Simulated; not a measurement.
**VO, settings compared**

The input file (plane waves):

```yaml
crystal:
  lattice:
    - [0.0, 2.19021728, 2.19021728]
    - [2.19021728, 0.0, 2.19021728]
    - [2.19021728, 2.19021728, 0.0]
  atoms:
    - { symbol: V, position: [0.0, 0.0, 0.0], spin: 1.7 }
    - { symbol: O, position: [0.5, 0.5, 0.5] }
kpoints:
  mp_grid: { grid: [7, 7, 7], shift: [0, 0, 0] }
magnetization:
  spin_polarized: true
scf:
  occupations: { method: gaussian, width: 0.0529 }
hamiltonian:
  pseudopotentials: { kind: paw }
  xc: pbesol
basis:
  ecutwfc: 420
output:
  forces: true
  stress: true
  eigenvalues: true
  write_density: true
  write_potential: true
  elf: true
  volumetric_format: npy
```

Launch command:

```bash
dft run input.yaml --threads 1 --pin off --max-ram 2560MiB --backend cpu --events-out ev --progress --plain --runs-dir out
```

Origin of the cell: a known structure type with other elements, at an estimated volume, so it need not be a known compound.

Output of this run (shortened):

```
Pseudopotentials: kind: paw
Pseudopotential: V, paw, valence charge 13, recommended cutoff 420 eV (normal), V.paw
Pseudopotential: O, paw, valence charge 6, recommended cutoff 420 eV (normal), O.paw
Functional definition: PBEsol
  exchange = pbesol_x
  correlation = pbesol_c
Crystal: 2 atoms, lattice volume = 21.013 Å³
Basis set: ecut = 420 eV, 411 PW (Γ), exchange–correlation on 48×48×48 points (8 copies of the dense FFT grid, shifted against one another)
Bands: 15, of which v1, the nominal top of the filled ones, is band 10 counted from 1 (9 counted from 0)
Symmetry: 48 space group operations
Space group: Fm-3m (ITA 225), of the structure as read, at distance tolerance 2.8e-5 Å
Magnetic group: BNS 225.116 (UNI 1618), of the structure as read, at distance tolerance 2.8e-5 Å
k-points: 20 of 343
[… 6 lines left out …]
Initial density: superposition of atomic densities (chi_scale 0.1, normalization cell, long waves kept (reshape's long-wave potential 0.00 eV rms))
Starting moments: Σ|m| = 1.7 μB on 1 of 2 sites
Functional: x = pbesol(κ = 0.804, μ = 0.123457), c = pbesol(β = 0.046)
SCF iter   1: F=—  HF=-3445.876527 eV  Δρ=9.24e-2  dr2=2.50e0  dr2_m=3.04e-1  M=2.149 μB ∫|m|=2.149 μB
SCF iter   2: F=—  HF=-3446.191584 eV  Δρ=2.93e-2  dr2=1.06e-1  dr2_m=2.83e-2  M=1.718 μB ∫|m|=1.718 μB  defer=27
SCF iter   3: F=—  HF=-3446.288355 eV  Δρ=5.73e-2  dr2=1.05e-1  dr2_m=4.25e-1  M=1.019 μB ∫|m|=1.019 μB  defer=32
SCF iter   4: F=—  HF=-3446.892864 eV  Δρ=1.22e-1  dr2=1.94e0  dr2_m=1.29e0  M=2.265 μB ∫|m|=2.265 μB  defer=31
SCF iter   5: F=—  HF=-3446.448468 eV  Δρ=4.23e-2  dr2=7.16e-2  dr2_m=3.21e-1  M=2.105 μB ∫|m|=2.105 μB  defer=27
[… 5 lines left out …]
SCF iter  11: F=—  HF=-3446.382582 eV  Δρ=5.16e-4  dr2=5.68e-6  dr2_m=3.85e-5  M=2.230 μB ∫|m|=2.230 μB  defer=29
SCF iter  12: F=—  HF=-3446.382575 eV  Δρ=1.88e-4  dr2=7.73e-7  dr2_m=5.00e-6  M=2.229 μB ∫|m|=2.229 μB  defer=29
SCF iter  13: F=—  HF=-3446.382574 eV  Δρ=2.43e-5  dr2=8.96e-9  dr2_m=8.95e-8  M=2.228 μB ∫|m|=2.228 μB  defer=29
SCF iter  14: F=—  HF=-3446.382574 eV  Δρ=1.97e-6  dr2=9.18e-10  dr2_m=2.92e-10  M=2.228 μB ∫|m|=2.228 μB  defer=29
SCF iter  15: F=-3446.382574 eV  HF=-3446.382574 eV  Δρ=3.71e-7  dr2=2.24e-11  dr2_m=9.09e-12  M=2.228 μB ∫|m|=2.228 μB
SCF 1 converged in 15 iterations: F = -3446.382574 eV  dr2 = 2.24e-11
SCF converged after 15 iterations
Magnetization: 2.2277 μB (10.6139 up, 8.3861 down)
Absolute magnetization: 2.2277 μB (∫|ρ↑−ρ↓|, with the PAW one-centre terms)
Spin contamination: 0.0055 ħ² per cell (⟨S²⟩ above its minimum at these occupations)
Per-site moments (μB) at R_I (Å): [(1.721013, 0.903465), (0.067820, 0.903465)]
Free energy (F): -3446.382574 eV
Harris-Foulkes:  -3446.382574 eV  (|F-HF|=1.77e-11)
Internal energy: -3446.379104 eV  (E = F + TS)
E sigma→0 (E₀):  -3446.380839 eV
Entropy (-TS):   -0.003470 eV (-1.735 meV/atom)
Fermi energy:    15.201147 eV
--- Per-component energies (eV) ---
  E_band       = -155.186905
  E_kinetic    = 508.029190
  E_local      = -1215.718613  (includes V_loc(G=0)·N_el)
  E_nonlocal   = 9.267728
  E_hartree    = 517.919944
  E_xc         = -200.283388
  E_vxc        = -255.676925  (∫ρ·V_xc dr)
  E_paw        = -1241.522564  (= ΣΔE_a)
  E_vpaw       = -236.931101  (= ΣTr[D̂ρ^β])
  E_aug_tail   = 0.002745  (compensation charges beyond the density's cutoff)
  E_ewald      = -1824.259111
  E_core_change = 0.184967  (= ΣΔE_core)
  E_smearing   = -0.003470  (= −TS)
  Σ components = -3446.382574   (vs F -3446.382574, Δ=0.00e0)
--- Forces (eV/Å), atoms counted from 1 ---
  atom   1  V     -0.000000     0.000000     0.000000
  atom   2  O      0.000000    -0.000000    -0.000000
  max |Σ_I F_I| component: 0.0 eV/Å
--- Stress (GPa, compression-positive) ---
      -19.664063      -0.000000      -0.000000
       -0.000000     -19.664063       0.000000
       -0.000000       0.000000     -19.664063
  P = ⅓ Tr σ = -19.6641 GPa (-196.641 kbar)
```

The same input was run again with these changes:

1. `basis.ecutrho_ratio` default → 12
2. `scf.algorithm` default → density_mixing
3. `scf.mixing.algorithm` default → msr1; `scf.mixing.beta` default → 0.3; `scf.mixing.ndim` default → 2; `scf.convergence.dr2_threshold` default → 0.0001
4. `magnetization.spin_polarized` true → 2.5; `scf.max_iter` default → 50; typed moments: V1 1.7

```csv
run,end,SCF iterations,P (GPa),max force component (eV/Å),moment (μB),ΔE(σ→0) (meV/atom)
base,converged,15,-19.66,0.000,2.23,0
1,converged,15,-19.66,0.000,2.23,0.00
2,converged,15,-19.66,0.000,2.23,0.00
3,converged,8,-19.67,0.000,2.23,0.00
4,input refused,0,–,–,–,–
```

Energies are compared only where functional, datasets, charge and starting cell are the same.

Caveats of the base run: one start, so the magnetic state may not be the lowest; the k mesh is coarse if the cell is a metal.

Run 3: the SCF threshold is loose for forces.

Time of the base run: 1.8 s on 1 thread of Intel(R) Xeon(R) Platinum 8559C (Emerald Rapids), with other jobs on the host, peak memory 0.35 GiB, from the program's own first density.
